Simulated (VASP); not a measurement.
# Shielding tensors and field gradients of AlN

Aim: NMR shielding tensors and field gradients of AlN. The cell is of the zinc-blende type, one of the forms listed for this formula, which need not be the common one. The start is a computed cell from the Materials Project.

Program: VASP 6.6.1. Level of theory: LDA; plane waves and PAW (Al, N), in the first sound run; inputs show where later runs differ. Results are calculated unless marked as measured.

### Step 1. Starting point

The structure is cubic, space group F-43m (No. 216). The conventional cell has a = 4.368 Å, b = 4.368 Å, c = 4.368 Å, α = 90.00°, β = 90.00°, γ = 90.00°. Nearest to Al lie 4 N at 1.89 Å. Nearest to N lie 4 Al at 1.89 Å. Farther neighbours and most contacts between anions are not listed.

As a file:

```cif
data_structure
_symmetry_space_group_name_H-M 'F-43m'
_symmetry_Int_Tables_number 216
_cell_length_a 4.3680
_cell_length_b 4.3680
_cell_length_c 4.3680
_cell_angle_alpha 90.000
_cell_angle_beta 90.000
_cell_angle_gamma 90.000
_cell_volume 83.34
loop_
_atom_site_label
_atom_site_type_symbol
_atom_site_symmetry_multiplicity
_atom_site_Wyckoff_symbol
_atom_site_fract_x
_atom_site_fract_y
_atom_site_fract_z
_atom_site_occupancy
Al1 Al 4 a 0.00000 0.00000 0.00000 1
N1 N 4 d 0.25000 0.25000 0.75000 1
```

### Step 2. Ground state

The next steps need an insulator, so the gap is checked first.

Input file INCAR:

```
SYSTEM = AlN
PREC = Accurate
ENCUT = 520
EDIFF = 1E-07
NELM = 100
ISMEAR = 0
SIGMA = 0.01
LREAL = .FALSE.
ALGO = Normal
GGA = CA
NBANDS = 10
LORBIT = 11
LWAVE = .FALSE.
LCHARG = .FALSE.
KPAR = 2
```

Input file POSCAR:

```
AlN
1.0
    0.0000000000      2.1839935596      2.1839935596
    2.1839935596      0.0000000000      2.1839935596
    2.1839935596      2.1839935596      0.0000000000
Al N
1 1
Direct
    0.0000000000      0.0000000000      0.0000000000
    0.2500000000      0.2500000000      0.2500000000
```

Input file KPOINTS:

```
Automatic mesh
0
Gamma
9 9 9
0 0 0
```

Potentials, in the order of the species: Al and N (PBE family, release 64).

Command:

```sh
$ mpirun -np 2 vasp_std
```

The log of the run:

```text
[banner, memory and clock lines left out]
running    2 mpi-ranks, on    1 nodes
 distrk:  each k-point on    1 cores,    2 groups
 distr:  one band on    1 cores,    1 groups

 POSCAR found type information on POSCAR AlN
 POSCAR found :  2 types and       2 ions
|                                                                             |
|               ----> ADVICE to this user running VASP <----                  |
|                                                                             |
|     You enforced a specific xc type in the INCAR file but a different       |
|     [... a line on the potential file left out ...]
|     I HOPE YOU KNOW WHAT YOU ARE DOING!                                     |
|                                                                             |

 LDA part: xc-table for (Slater(with rela. corr.)+CA(PZ))
 , standard interpolation
 POSCAR, INCAR and KPOINTS ok, starting setup
 FFT: planning ... GRIDC
 FFT: planning ... GRID_SOFT
 FFT: planning ... GRID
 WAVECAR not read
 entering main loop
       N       E                     dE             d eps       ncg     rms          rms(c)
DAV:   1     0.100550980484E+02    0.10055E+02   -0.38694E+03   716   0.658E+02
DAV:   2    -0.177587901871E+02   -0.27814E+02   -0.26766E+02   892   0.142E+02
DAV:   3    -0.187033541706E+02   -0.94456E+00   -0.94328E+00   846   0.255E+01
DAV:   4    -0.187079592078E+02   -0.46050E-02   -0.46048E-02   798   0.194E+00
DAV:   5    -0.187080124392E+02   -0.53231E-04   -0.53231E-04   800   0.204E-01    0.825E+00
DAV:   6    -0.164247585312E+02    0.22833E+01   -0.12086E+01   774   0.184E+01    0.276E+00
DAV:   7    -0.163857189650E+02    0.39040E-01   -0.12240E-01   752   0.308E+00    0.190E+00
DAV:   8    -0.163582249347E+02    0.27494E-01   -0.32107E-02   748   0.170E+00    0.465E-01
DAV:   9    -0.163574776762E+02    0.74726E-03   -0.19899E-03   796   0.305E-01    0.200E-01
DAV:  10    -0.163574772489E+02    0.42733E-06   -0.10652E-04   764   0.775E-02    0.195E-02
DAV:  11    -0.163574765866E+02    0.66227E-06   -0.17435E-06   802   0.801E-03    0.724E-03
DAV:  12    -0.163574765945E+02   -0.78401E-08   -0.70157E-08   518   0.256E-03
   1 F= -.16357477E+02 E0= -.16357477E+02  d E =-.531339E-92
```

The job ended after 2 s (2 MPI ranks of Intel Xeon Platinum 8488C (Sapphire Rapids), shared host; peak memory 0.22 GiB).

Lines that name or quote the potential files are left out of all logs, and their timing lines are given in words.

OUTCAR, selected parts (step 2):

```text
ion  position               nearest neighbor table
   1  0.000  0.000  0.000-   2 1.89   2 1.89   2 1.89   2 1.89
   2  0.250  0.250  0.250-   1 1.89   1 1.89   1 1.89   1 1.89

  LATTYP: Found a face centered cubic cell.
 ALAT       =     4.3679871192

 Subroutine GETGRP returns: Found 24 space group operations
 (whereof 24 operations were pure point group operations)

The static configuration has the point symmetry T_d .

 Found     35 irreducible k-points:

   k-points           NKPTS =     35   k-points in BZ     NKDIM =     35   number of bands    NBANDS=     10

   dimension x,y,z NGX =    24 NGY =   24 NGZ =   24
   dimension x,y,z NGXF=    48 NGYF=   48 NGZF=   48

   ENCUT  =  520.0 eV  38.22 Ry    6.18 a.u.   5.74  5.74  5.74*2*pi/ulx,y,z

   NELECT =       8.0000    total number of electrons

 k-points in reciprocal lattice and weights: Automatic mesh
   0.00000000  0.00000000  0.00000000       0.001
   0.11111111  0.00000000  0.00000000       0.011
   0.22222222  0.00000000  0.00000000       0.011
   0.33333333  0.00000000  0.00000000       0.011
   0.44444444  0.00000000  0.00000000       0.011
   0.11111111  0.11111111  0.00000000       0.008
   0.22222222  0.11111111  0.00000000       0.033
   0.33333333  0.11111111  0.00000000       0.033
   0.44444444  0.11111111  0.00000000       0.033
[...]
-0.33333333  0.44444444  0.11111111       0.033
  -0.33333333  0.44444444  0.22222222       0.033

 average (electrostatic) potential at core
       1 -71.1314       2 -59.9148

 E-fermi :   5.8467

 k-point     1 :       0.0000    0.0000    0.0000
  band No.  band energies     occupation
      1      -9.1227      2.00000
      2       5.7046      2.00000
      3       5.7046      2.00000
      4       5.7046      2.00000
      5       9.9357      0.00000
      6      18.0592      0.00000
      7      18.0592      0.00000
      8      18.0592      0.00000
      9      23.2864      0.00000
    ...

 k-point     2 :       0.1111    0.0000    0.0000
  band No.  band energies     occupation
      1      -8.9385      2.00000
      2       4.7398      2.00000
      3       5.6405      2.00000
      4       5.6405      2.00000
      5      10.6986      0.00000
      6      17.5962      0.00000
      7      18.2120      0.00000
      8      18.2120      0.00000
      9      21.8788      0.00000
    ...

 k-point     3 :       0.2222    0.0000    0.0000
  band No.  band energies     occupation
      1      -8.4200      2.00000
      2       2.9106      2.00000
      3       5.4875      2.00000
      4       5.4875      2.00000
      5      11.8856      0.00000
      6      16.7142      0.00000
      7      18.0238      0.00000
      8      18.0238      0.00000
      9      21.5807      0.00000
    ...

  Total       -0.3175504     -0.3175504     -0.3175504     -0.0000000      0.0000000      0.0000000
  in kB      -24.4196394    -24.4196394    -24.4196394     -0.0000000      0.0000000      0.0000000
  external PRESSURE =     -24.4196394 kB  Pullay stress =       0.0000000 kB

  energy-cutoff  :      520.00
  volume of cell :       20.83
      direct lattice vectors                 reciprocal lattice vectors
     0.000000000  2.183993560  2.183993560    -0.228938404  0.228938404  0.228938404
     2.183993560  0.000000000  2.183993560     0.228938404 -0.228938404  0.228938404
     2.183993560  2.183993560  0.000000000     0.228938404  0.228938404 -0.228938404

 POSITION                                       TOTAL-FORCE (eV/Angst)
 -----------------------------------------------------------------------------------
      0.00000      0.00000      0.00000        -0.000000     -0.000000      0.000000
      1.09200      1.09200      1.09200         0.000000      0.000000     -0.000000
 -----------------------------------------------------------------------------------
    total drift:                                0.000000      0.000000      0.000000

  FREE ENERGIE OF THE ION-ELECTRON SYSTEM (eV)
  ---------------------------------------------------
  free  energy   TOTEN  =       -16.3574765945 eV

  energy  without entropy=      -16.3574765945  energy(sigma->0) =      -16.35747659

 total charge
# of ion       s       p       d       tot
------------------------------------------
    1        0.366   0.448   0.000   0.814
    2        1.208   2.630   0.000   3.838
--------------------------------------------------
tot          1.573   3.079   0.000   4.652

[... 3 further parts left out ...]
```

The gap is read on the k-mesh alone, so it is an upper bound where the band edges lie off the mesh. The PAW data sets were made with PBE, though LDA sets exist; this is a small mismatch.

Numbers from this step:

```
free energy (TOTEN)            : -16.36 eV
Fermi energy                   : 5.847 eV
pressure                       : -2.442 GPa
gap on the k-mesh              : 3.407 eV
least direct gap on the k-mesh : 4.231 eV
```

The cell has a gap of 3.41 eV on this mesh and a pressure of -2.4 GPa, which holds the misfit of the given cell and coordinates with this functional, and any error of cutoff, mesh and data sets.

(Continued in part 2 of 4.)

[Lines on the potential files, build, host, timing and source positions are cut from VASP's logs without a mark.]

[Logs are printed without paths, hosts, clocks, repeated set-up lines and the standing remarks that a program may print on its own settings, such as how far it seeks lower states.]

[Hosts, paths, dates, database ids (printed as entryN), source tags and the programs' standing remarks are cut or masked in the printed files.]
